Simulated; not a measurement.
An input:

```yaml
crystal:
  lattice:
    - [4.5916438732, 0.0, 0.0]
    - [-2.2958219366, 3.9764802393, 0.0]
    - [0.0, 0.0, 2.5640972161]
  atoms:
    - { symbol: P, position: [0.0, 1.0, 0.0] }
    - { symbol: P, position: [0.3333333333, 0.6666666667, 0.5] }
    - { symbol: P, position: [0.6666666667, 0.3333333333, 0.5] }
hamiltonian:
  xc: r2scan
  pseudopotentials:
    kind: paw
    paw:
      P: "pseudopotentials/P.paw"
basis:
  ecutwfc: 500
  fft_grid_basis: typed
kpoints:
  mp_grid: { grid: [9, 9, 14], shift: [0, 0, 0] }
magnetization:
  spin_polarized: false
scf:
  occupations: { method: fermi_dirac, width: 0.1 }
  lower_state_search: "off"
output:
  stress: true
  write_density: true
  write_potential: true
  elf: true
  volumetric_format: npy
```

Terminal output

```
Engine: dft, x86_64-unknown-linux-gnu
Pseudopotentials: kind: paw
Pseudopotential: P, paw, valence charge 5, recommended cutoff 500 eV (meta_gga) 
Functional definition: r2SCAN
  parameter k0 = 0.174
  parameter k1 = 0.065
  parameter a1 = 4.9479
  exchange = r2scan_x(k0 = k0, k1 = k1, a1 = a1)
  correlation = r2scan_c
Crystal: 3 atoms, lattice volume = 46.817 Å³
Basis set: ecut = 500 eV, 1203 PW (Γ), exchange–correlation on 144×144×80 points (64 copies of the dense FFT grid, shifted against one another)
Bands: 12, of which v1, the nominal top of the filled ones, is band 8 counted from 1 (7 counted from 0)
Symmetry: 24 space group operations
Space group: P6/mmm (ITA 191), of the structure as read, at distance tolerance 3.6e-5 Å
k-points: 96 of 1134
Non-local potential: P, projectors of the file, l = 0: 2, l = 1: 2, l = 2: 2
PAW form: soft (Blöchl's): semilocal exchange-correlation on the pseudo side does not see the compensation charge
PAW frozen core: P, regenerated for the run's functional (the file was generated under x = pbe(κ = 0.804, μ = 0.2195149727645171), c = pbe(β = 0.06672455060314922))
PAW one-centre angular grid: P, 302 points (default); XC on 160 Gauss nodes
Initial density: superposition of atomic densities (neutral atoms: chi_scale 0, normalization atom), corrected by the library's trained network
Initial wavefunctions: pseudopotential atomic-orbital guess
Functional: x = r2scan, c = r2scan; τ floored in thin density (d = 2e-4 eV/Å³)
SCF iter   1: F=-2274.723864 eV  HF=-2274.689532 eV  |F-HF|=3.43e-2  |Δ(HF+E_count)|=         —  Δρ=4.88e-3  dr2=9.40e-3  dr2_τ=5.28e-3  ethr=1.77e-3  ⟨swp⟩=6.5  Hψ=19387  notcnv=0  defer=17
automatic band count: the SCF goes on with 16 bands, as 12 were too few: the levels above may hold too much charge
SCF iter   2: F=-2274.730001 eV  HF=-2274.729078 eV  |F-HF|=9.23e-4  |Δ(HF+E_count)|=   3.95e-2  Δρ=2.96e-3  dr2=2.58e-3  dr2_τ=1.67e-4  ethr=6.27e-5  ⟨swp⟩=2.0  Hψ=4047  notcnv=0  defer=177
SCF iter   3: F=-2274.730195 eV  HF=-2274.730599 eV  |F-HF|=4.04e-4  |Δ(HF+E_count)|=   1.52e-3  Δρ=7.65e-4  dr2=5.99e-4  dr2_τ=9.93e-6  ethr=1.72e-5  ⟨swp⟩=2.1  Hψ=2459  notcnv=0  defer=177
SCF iter   4: F=-2274.730429 eV  HF=-2274.730518 eV  |F-HF|=8.88e-5  |Δ(HF+E_count)|=   8.16e-5  Δρ=4.00e-4  dr2=1.57e-4  dr2_τ=6.53e-6  ethr=4.00e-6  ⟨swp⟩=2.5  Hψ=2316  notcnv=0  defer=177
SCF iter   5: F=-2274.730513 eV  HF=-2274.730505 eV  |F-HF|=7.98e-6  |Δ(HF+E_count)|=   1.23e-5  Δρ=1.69e-4  dr2=1.27e-5  dr2_τ=1.59e-6  ethr=1.05e-6  ⟨swp⟩=1.7  Hψ=2043  notcnv=0  defer=177
SCF iter   6: F=-2274.730517 eV  HF=-2274.730516 eV  |F-HF|=9.25e-8  |Δ(HF+E_count)|=   1.12e-5  Δρ=1.22e-5  dr2=5.28e-8  dr2_τ=2.66e-8  ethr=6.67e-10  ⟨swp⟩=14.3  Hψ=13441  notcnv=0
SCF iter   7: F=-2274.730517 eV  HF=-2274.730517 eV  |F-HF|=3.09e-8  |Δ(HF+E_count)|=   8.20e-8  Δρ=8.03e-6  dr2=2.68e-8  dr2_τ=9.91e-10  ethr=3.52e-10  ⟨swp⟩=6.6  Hψ=7562  notcnv=0
SCF 1 converged in 7 iterations: F = -2274.730517 eV  dr2 = 2.68e-8
SCF converged after 7 iterations
Free energy (F): -2274.730517 eV
Harris-Foulkes:  -2274.730517 eV  (|F-HF|=3.09e-8)
Internal energy: -2274.675445 eV  (E = F + TS)
E sigma→0 (E₀):  -2274.702981 eV
Entropy (-TS):   -0.055071 eV (-18.357 meV/atom)
Fermi energy:    10.024266 eV
--- Per-component energies (eV) ---
  E_band       = 52.307496
  E_kinetic    = 203.877301
  E_local      = -66.925215  (includes V_loc(G=0)·N_el)
  E_nonlocal   = 98.748827
  E_hartree    = 11.418790
  E_xc         = -171.982572
  E_vxc        = -192.443138  (∫ρ·V_xc dr)
  E_paw        = -1726.811548  (= ΣΔE_a)
  E_vpaw       = -23.305645  (= ΣTr[D̂ρ^β])
  E_aug_tail   = 0.000002  (compensation charges beyond the density's cutoff)
  E_vtau       = 9.518793  (kinetic-family band-sum trace: ∫τ·v_τ [+ j·A + Jᵃ·Aᵃ] dr)
  E_ewald      = -622.728504
  E_core_change = -0.272526  (= ΣΔE_core)
  E_smearing   = -0.055071  (= −TS)
  E_closure    = 0.000000  (closes the sum)
  Σ components = -2274.730517   (vs F -2274.730517, Δ=0.00e0)
--- Stress (GPa, compression-positive) ---
       -4.835292      -0.000000       0.000000
       -0.000000      -4.835292       0.000000
        0.000000       0.000000      -9.308287
  P = ⅓ Tr σ = -6.3263 GPa (-63.263 kbar)
--- Band table (eV; the first three rows and the last of 96) ---
  k-point 0: bands = ["-6.4251", "0.2795", "0.3465", "4.3632", "4.3632", "4.6229", "4.6229", "14.0197", "15.9417", "15.9417", "17.5502", "18.1521", "18.2107", "21.2552", "22.3398", "22.3398"]
  k-point 1: bands = ["-6.3107", "0.3834", "0.4584", "4.4626", "4.4626", "4.7335", "4.7335", "12.4764", "15.9266", "15.9266", "17.1343", "17.2010", "19.2054", "22.1292", "22.2026", "22.2026"]
  k-point 2: bands = ["-5.9682", "0.6894", "0.7933", "4.7573", "4.7573", "5.0648", "5.0648", "10.0623", "15.2159", "15.2882", "15.8144", "15.8144", "21.1127", "21.1127", "21.8221", "22.8257"]
  k-point 95: bands = ["0.8166", "0.8166", "1.5119", "2.8550", "3.5803", "3.5803", "9.1769", "11.0669", "11.0669", "11.1369", "11.1369", "15.4685", "15.8602", "19.8434", "19.8434", "20.2592"]
```

Launched by

```sh
dft run input.yaml --threads 1 --pin off --max-ram 3584MiB --backend cpu --events-out ev --progress --plain --runs-dir out
```

On 1 thread of Intel(R) Xeon(R) Platinum 8259CL CPU @ 2.50GHz (Skylake/Cascade Lake) (shared host) this took about 20 s of wall time and 19 s of CPU time.
